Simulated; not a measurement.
# BP (zincblende type): the cost of one run

Computed with an electronic-structure code (DFT r²SCAN, with the methods named in each step, unless a step's input says otherwise).

## (1) The structure to begin with

Symmetry: F-43m, No. 216, cubic system. The conventional cell has a = 4.536 Å, b = 4.536 Å, c = 4.536 Å, α = 90.00°, β = 90.00°, γ = 90.00°. Around B (site symmetry -43m) lie 4 P at 1.96 Å. P (site symmetry -43m) has 4 B at 1.96 Å in its first shell of neighbours.

As a file:

```cif
data_structure
_symmetry_space_group_name_H-M 'P 1'
_symmetry_Int_Tables_number 1
_cell_length_a 3.2077
_cell_length_b 3.2077
_cell_length_c 3.2077
_cell_angle_alpha 60.000
_cell_angle_beta 60.000
_cell_angle_gamma 60.000
_cell_volume 23.34
loop_
_atom_site_label
_atom_site_type_symbol
_atom_site_fract_x
_atom_site_fract_y
_atom_site_fract_z
_atom_site_occupancy
B1 B 0.00000 0.00000 0.00000 1
P1 P 0.25000 0.25000 0.25000 1
```

Whether this phase is the stable one at these pressures isn't tested.

Atoms are numbered in the order of the input: B1, P2.

## (2) The reference volume, LAPW

input.yaml

```yaml
crystal:
  lattice:
    - [0.0, 2.2681892138, 2.2681892138]
    - [2.2681892138, 0.0, 2.2681892138]
    - [2.2681892138, 2.2681892138, 0.0]
  atoms:
    - { symbol: B, position: [0.0, 0.0, 0.0] }
    - { symbol: P, position: [0.25, 0.25, 0.25] }
kpoints:
  mp_grid: { grid: [16, 16, 16] }
  band_path:
    path:
      - [0.0, 0.0, 0.0]
      - [-0.5, -0.5, 0.0]
      - [-0.375, -0.375, 0.25]
      - [-0.375, 0.0, 0.375]
      - [0.0, 0.0, 0.0]
      - [0.0, 0.0, 0.5]
      - [-0.5, -0.25, 0.25]
      - [-0.5, -0.5, 0.0]
    npoints: 14
scf:
  occupations: { method: fermi_dirac, width: 0.08 }
hamiltonian:
  xc: r2scan
  pseudopotentials: { kind: all_electron, lapw: { basis_error: 0.001 } }
output:
  forces: true
  stress: true
  eigenvalues: true
  populations: true
  dos: { projected: true, de: 0.2, e_range: [-14, 8] }
```

Started as:

```console
$ dft run input.yaml --threads 1 --pin off --max-ram 2048MiB --backend cpu --events-out ev --progress --plain --runs-dir out
```

What time and memory should one allow on 1 thread of Intel Xeon at 2.50GHz (Skylake/Cascade Lake), shared host?

About 44 s, with a peak of 0.36 GiB.
